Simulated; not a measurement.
Level of theory: DFT PBE, scalar-relativistic, plane waves, PAW. Settings: cutoff 420 eV, Γ-centred meshes spaced at most about 0.3 Å⁻¹, and about 0.25 Å⁻¹ or finer for metals (2π included), Gaussian smearing. No spin polarisation.

Each guess is relaxed in cell and atoms at zero pressure, on a coarse mesh first where it starts far from rest and then on a converged one. The steps can't lower the symmetry of the start, but it can rise. Energies are static (0 K, no zero-point motion).

Two unrelaxed guesses for Si2Br3:

A.

Space group P-3m1 (No. 164). a = 4.890 Å, b = 4.890 Å, c = 5.904 Å, α = 90.00°, β = 90.00°, γ = 120.00°
```
atom  site  symmetry       x       y       z
  Si    2d       3m. 0.3333  0.6667  0.1380
  Br    1a      -3m. 0.0000  0.0000  0.0000
  Br    2d       3m. 0.3333  0.6667  0.6250
```

B.

Space group P-6m2 (No. 187). a = 4.906 Å, b = 4.906 Å, c = 6.024 Å, α = 90.00°, β = 90.00°, γ = 120.00°
```csv
atom,site,symmetry,x,y,z
Si,1f,-6m2,0.6667,0.3333,0.5000
Si,1c,-6m2,0.3333,0.6667,0.0000
Br,2g,3m.,0.0000,0.0000,0.7454
Br,1e,-6m2,0.6667,0.3333,0.0000
```

Question: Where do they end, and which end is lower?

Answer: A ends lower, by 245 meV/atom. A: P-3m1 at 24.5 Å³/atom → P-3m1 at 30.9 Å³/atom; B: P-6m2 at 25.1 Å³/atom → P-6m2 at 31.0 Å³/atom. Counting Br atoms around Si (those within 1.25 times the shortest such distance or 1.15 times the sum of covalent radii, 1.27 where that leaves under three; the shortest distance is added where it exceeds 1.18 times the sum of covalent radii; a slash parts the counts of unlike sites), the end of A has Si 6 from 2.8 Å and the end of B has Si 3/6 from 3.0 Å. End of A. Conventional cell: a = 4.265 Å, c = 9.808 Å. Si has 3 Br at 2.77 Å and 3 Br at 2.97 Å; around Br on a site of symmetry -3m lie 6 Si at 2.97 Å; Br on a site of symmetry 3m is surrounded by 3 Si at 2.77 Å. End of B. Conventional cell: a = 4.365 Å, c = 9.404 Å. Si on its first site is surrounded by 6 Br at 3.01 Å; around Si on its second site lie 3 Br at 2.52 Å; around Br on a site of symmetry 3m lie 3 Si at 3.01 Å and 1 Br at 3.30 Å; 1 more site not described.

Ends held by symmetry can be saddle points. Neither end is the lowest form computed: that has the corundum type, space group R-3c (No. 167) and lies 65 meV/atom below the better end. Even the lowest of the cells shown lies +0.13 eV/atom against the elements. Weakly bound directions are ill-defined at this level, which has no dispersion term (P-3m1, P-6m2), and this can change margins and order among such cells. In P-3m1, P-6m2 an odd number of electrons in the primitive cell allows no gap without spin; a larger cell or a magnetic state could open one. Some candidate types were left out of the draw beforehand, so a known form may be missing.
